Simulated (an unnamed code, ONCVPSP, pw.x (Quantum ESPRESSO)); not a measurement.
protactinium (Pa): one change to the ONCV potential, in the atom and in the bcc crystal

ONCVPSP 4.0.1.1 (patched build) input, shortened (lines: element, Z, core and valence counts, functional; n l f; lmax; l rc ep ncon nbas qcut; lloc lpopt rc5 dvloc0; l nproj debl; icmod fcfact rcfact), PBE, scalar-relativistic:

```
  Pa 91.00   13    5        4      upf
    1    0    2.00
    2    0    2.00
    2    1    6.00
    3    0    2.00
    3    1    6.00
    3    2   10.00
    4    0    2.00
    4    1    6.00
    4    2   10.00
    4    3   14.00
    5    0    2.00
    5    1    6.00
    5    2   10.00
    5    3    2.00
    6    0    2.00
    6    1    6.00
    6    2    1.00
    7    0    2.00
    3
    0    2.75    0.00    4    8    4.90
    1    2.60    0.00    4    9    6.50
    2    3.55    0.00    4    9    3.80
    3    1.90    0.00    3    8    8.80
    4    3    1.20    6.00
    0    2    3.90
    1    2    2.90
    2    2    0.70
    3    2    1.30
    3    2.00    1.75
```

Change: s: qcut 4.4; p: qcut 5.9; d: qcut 3.4; f: qcut 7.9.

Cutoffs, loose and tight: the cutoffs (Ha) at which the residual kinetic energy of the hardest occupied pseudo-wave falls to 1 and 0.1 mHa per electron. They do not see the model core or the augmentation charge, which bear on the density cutoff. Test errors are all-electron minus pseudo excitation energies from the reference, over the configurations 5f2 6s2 6p6 6d1 7s1; 5f2 6s2 6p6 6d1 7s0; 5f2 6s2 6p6 6d0 7s0; 5f1 6s2 6p6 6d2 7s2; variants that change the core or the reference have their own tests.

Crystal test: bcc Pa in pw.x 7.5, no spin, 13³ k-points, Fermi–Dirac smearing 0.01 Ry, cutoffs set for each file from its atomic test. The reference is all-electron LAPW (unnamed code) with the same functional, mesh and smearing; V0 and B0 come from Birch–Murnaghan fits to the pressures at five volumes. Errors are pseudo minus all-electron; Δ is the rms difference of the E(V) curves that follow from these fits, minima aligned, over ±6 % about the mean V0. Mesh and smearing are coarse, so the numbers serve the comparison and aren't converged zero-temperature values; the lattice is a test structure that the element need not adopt.

All-electron: a0 = 3.683 Å (V0 = 24.98 Å³/atom), B0 = 88.9 GPa.

Question: Does the change bring the crystal closer to the all-electron result?

Answer: The mean pressure error goes from +0.55 to +0.25 GPa, so the change moves the solid closer to the all-electron pressures. At 80 % of its cutoff the pressure of the base moves by -0.69 GPa. At 80 % of its cutoff the pressure of the changed file moves by -0.89 GPa.

```tsv
quantity	base	changed
outcome (atom)	generated	generated
cutoff, loose (atom)	30 Ha	26 Ha
cutoff, tight (atom)	33 Ha	30 Ha
bound ghosts (atom)	none	none
largest test error (meV) (atom)	+70 over the solved tests; 1 of 4 tests not solved or not reliable	+89 over the solved tests; 1 of 4 tests not solved or not reliable
cutoffs in pw.x (Ry)	80/320	70/280
a0 (Å)	3.691	3.687
a0 error (%)	+0.21	+0.10
B0 error (%)	-0.8	-1.1
Δ (meV/atom)	3.0	1.4
mean pressure error (GPa)	+0.55	+0.25
```

Base: The largest radius (3.55 bohr) exceeds half the bond length (3.02 bohr), so the spheres overlap, which is one possible source of error among others. The generator flags a localised state at positive energy (s at 9 eV). Atomic configuration tests: 1 of 4 tests not solved or not reliable. Changed file: The largest radius (3.55 bohr) exceeds half the bond length (3.02 bohr), so the spheres overlap, which is one possible source of error among others. The generator flags a localised state at positive energy (s at 7 eV). Atomic configuration tests: 1 of 4 tests not solved or not reliable.

Time and hardware: two of the runs behind this (ONCVPSP) took 8.4 s of wall time each, on one thread of Arm Neoverse N1. Launch command: `oncvpsp.x < Pa.dat > Pa.out`. The machines were shared, so the times are rough.
